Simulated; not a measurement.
**7 guesses for P and where they end**

The calculation used DFT PBE, scalar-relativistic, plane waves, PAW. Settings: cutoff 420 eV, Γ-centred meshes spaced at most about 0.3 Å⁻¹, and about 0.25 Å⁻¹ or finer for metals (2π included), Gaussian smearing. No spin polarisation in the final relaxations.

Each guess was relaxed in cell and atoms at zero pressure, within the symmetry of its start. These are static total energies at zero pressure. Coordination counts all near atoms (those within 1.25 times the shortest such distance or 1.15 times the sum of covalent radii; a plus sign parts nearer from farther groups; a slash parts the counts of unlike sites).

```
guess                                      made from  start group  V start (Å³/atom)             end group  V end (Å³/atom)  coordination at the end  gap on mesh (eV)  E over the lowest end (meV/atom)
    1                 4-connected net of one element         Cmcm               15.0                  Cmcm             25.8                  P 3/2+2                 0                                51
    2                 4-connected net of one element         R-3m               14.7                  R-3m             23.5                      P 2                 0                               180
    3                 4-connected net of one element       I4/mcm               16.8                I4/mcm             20.9                    P 4+1                 0                               144
    4  4-, 6-connected net, elements by coordination     P6_3/mmc               12.8                     ?                ?                        ?                 ?                                 ?
    5             3-, 4-connected net of one element         Amm2               18.1                I4/mmm             17.3                    P 4/5                 0                               153
    6                 6-connected net of one element     P6_3/mmc               11.3              P6_3/mmc             15.2                  P 6/6+2                 0                               256
    7                 4-connected net of one element       I4/mmm               15.8  Pm-3m (simple cubic)             14.6                      P 6                 0                                 0
```

Guess 4 as it starts:

```
P
1.0
     3.26986    0.00000    0.00000
    -1.63493    2.83178    0.00000
     0.00000    0.00000    8.32302
P
6
Direct
  0.00000 0.00000 0.50000
  0.00000 0.00000 0.00000
  0.66667 0.33333 0.37980
  0.33333 0.66667 0.62020
  0.33333 0.66667 0.87980
  0.66667 0.33333 0.12020
```

Q: Fill in the missing row: what does this guess relax into, and where does it rank?

A: It ends in space group P6_3/mmc (No. 194), with a = 3.675 Å, c = 9.022 Å, 17.6 Å³/atom and no gap. It lies 173 meV/atom over the lowest end, above guess 5 and within the noise of guess 2. Counting all near atoms, this end has P 1+3/6 and the lowest (guess 7) has P 6.

```
P
1.0
     3.67500    0.00000    0.00000
    -1.83750    3.18264    0.00000
     0.00000    0.00000    9.02204
P
6
Cartesian
  0.0000 0.0000 4.5110
  0.0000 0.0000 0.0000
  1.8375 1.0609 3.3108
  0.0000 2.1218 5.7113
  0.0000 2.1218 7.8218
  1.8375 1.0609 1.2003
```

The k mesh leaves some 4 meV/atom of noise in the energy of each metallic cell. No dispersion correction is applied, so the spacing and binding between layers, chains or molecules are poorly described (Cmcm, R-3m), and this can change margins and order among such cells. The zero gap of Cmcm may come from the functional, which often closes small gaps, or the cell may be a true semimetal. Cells relaxed within their symmetry can be saddle points. The part of the Crystallography Open Database at hand lists P in space groups No. 2, 13, 64, 123; no cell shown has one of them. Some types were kept out of the candidates beforehand, so the set may lack a known form.

Cost: 7 of the runs behind this (PBE cell relaxation) took 11 s to 3.1 min of wall time each (median 2.1 min), on one thread of Arm Neoverse V1 or Arm Neoverse V2. Launch command: `dft run input.yaml --threads 1 --pin off --max-ram 2560MiB --backend cpu --events-out ev --progress --plain --runs-dir out`. The hosts were shared, and the program was a development build.
